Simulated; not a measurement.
# CeSiO4 under strain — electric field gradients

The cell is a COD entry, relaxed with PBE at fixed cell and then changed (equal xy, yz and zx engineering shear strains of -3 %).

```xyz
12
Lattice="-3.5768 3.4839 3.0976 3.4839 -3.5768 3.0976 3.4725 3.4725 -3.2020" Properties=species:S:1:pos:R:3 pbc="T T T"
Ce   -0.0754    3.4550    1.4967
Ce    0.0000    0.0000    0.0000
Si    3.4550   -0.0754    1.4967
Si   -0.0465   -0.0465    3.0976
O     3.4606    2.1857   -1.1314
O     4.7267   -0.0786    0.4319
O    -0.0496    1.2252    2.0329
O     2.2147   -0.0409    0.4696
O     3.4204    1.1649    2.5237
O     1.1938   -0.0810    4.1247
O     3.4581   -1.3471    2.5614
O     2.1543    3.4292    0.9604
```

Atom numbers follow the list; atoms alike are taken as one site, whose name carries the number of the first.

Method: Kohn–Sham DFT, PBE, plane waves and PAW, scalar-relativistic, 420 eV cutoff, Γ-centred 5×5×5 k-points, Fermi–Dirac smearing 0.02 eV.

C_Q = eQV_zz/h, which is 24.18 MHz for Q = 1 b and V_zz = 10²¹ V/m²; η = (V_xx − V_yy)/V_zz.

17O: I = 5/2, Q = -25.58 mb. Quadrupole moments are those of Pyykkö's year-2017 table.

| site | atoms (order as listed) | first shell | V_zz (10²¹ V/m²) | η | C_Q (MHz) |
| --- | --- | --- | --- | --- | --- |
| Ce | 1, 2 | 8 O at 2.26–2.44 Å | 3.59 | 0.38 | – |
| Si | 3, 4 | 4 O at 1.61–1.66 Å | -2.06 | 0.39 | – |
| O5 | 5, 8, 9, 10 | 1 Si at 1.61 Å, 2 Ce at 2.26–2.44 Å | 3.75 | 0.62 | -2.32 |
| O6 | 6, 7, 11, 12 | 1 Si at 1.66 Å, 2 Ce at 2.29–2.37 Å | 4.65 | 0.48 | -2.88 |

At O5 and O6 V_zz points along its shortest bond, to Si (within 4°) in each case.

Ce, Si have no stable isotope with a ground-state quadrupole moment in the table, so no C_Q is given.

Without spin–orbit coupling the gradients at and beside Ce can be off by some per cent, at some sites by more. At this changed cell the PBE pressure is 7 GPa. The atoms aren't relaxed in the changed cell (largest force 1.1 eV/Å).

Cost: the run behind this (12 atoms in its input) took 37 s of wall time on one thread of Arm Neoverse V2. Launch command: `dft run input.yaml --threads 1 --pin off --max-ram 2560MiB --backend cpu --events-out ev --progress --plain --runs-dir out`. The host was shared, and the program was a development build.
